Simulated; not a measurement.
**Stability checks on a candidate for BeH2**

It was reached by relaxing an invented guess, and it needn't be the stable form of this composition.

Computed with DFT PBE, scalar-relativistic, plane waves, PAW. Plane waves to 420 eV, a 4×4×6 mesh through Γ for the 24-atom cell and 0.02 eV Gaussian smearing; no spin polarisation.

```
Be H
1.0
     7.18303    0.00000    0.00000
     0.00000    7.18303    0.00000
     0.00000    0.00000    4.63634
Be H
8 16
Direct
  0.31392 0.92837 0.50000
  0.68608 0.92837 0.00000
  0.68608 0.07163 0.50000
  0.92837 0.68608 0.00000
  0.92837 0.31392 0.50000
  0.31392 0.07163 0.00000
  0.07163 0.31392 0.00000
  0.07163 0.68608 0.50000
  0.50000 0.00000 0.50000
  0.22189 0.00000 0.25000
  0.22189 0.00000 0.75000
  0.27739 0.72261 0.50000
  0.77811 0.00000 0.75000
  0.77811 0.00000 0.25000
  0.72261 0.72261 0.00000
  0.50000 0.00000 0.00000
  0.72261 0.27739 0.50000
  0.00000 0.50000 0.00000
  0.00000 0.77811 0.75000
  0.00000 0.77811 0.25000
  0.00000 0.22189 0.25000
  0.00000 0.22189 0.75000
  0.00000 0.50000 0.50000
  0.27739 0.27739 0.00000
```

The zero of energy is the elements' standard structures at the same level (H₂ as a molecule); no fitted shifts are applied.

Question: These tests were run: energy against the elements; phonons on a 1×1×2 q mesh. What do they show?

Answer:

```json
{"test": "energy against the elements", "result": "+0.037 eV/atom"}
{"test": "phonons on a 1×1×2 q mesh", "result": "imaginary modes down to 226i cm⁻¹"}
```

It fails 2 tests: energy against the elements and phonons on a 1×1×2 q mesh. So it isn't even a local minimum.

With hydrogen, zero-point motion can shift formation energies by some tens of meV/atom. The run for the phonons used a 4×4×6 k mesh. Another cell of BeH2 relaxed alike, in Cc, lies 102 meV/atom lower, so this cell isn't the stable form at this level.

Wall times, where recorded: PBE single point (24 atoms), 5 s; PBE cell relaxation (3 runs, 18 to 24 atoms), 36 to 60 s each; PBE phonon run, 6.7 min. They ran on one thread of Arm Neoverse V2 or Intel Xeon Platinum 8581C (Emerald Rapids). Launch command: `dft run input.yaml --threads 1 --pin off --max-ram 2560MiB --backend cpu --events-out ev --progress --plain --runs-dir out`. This isn't a like-for-like benchmark. The hosts were shared, and the program was a development build.
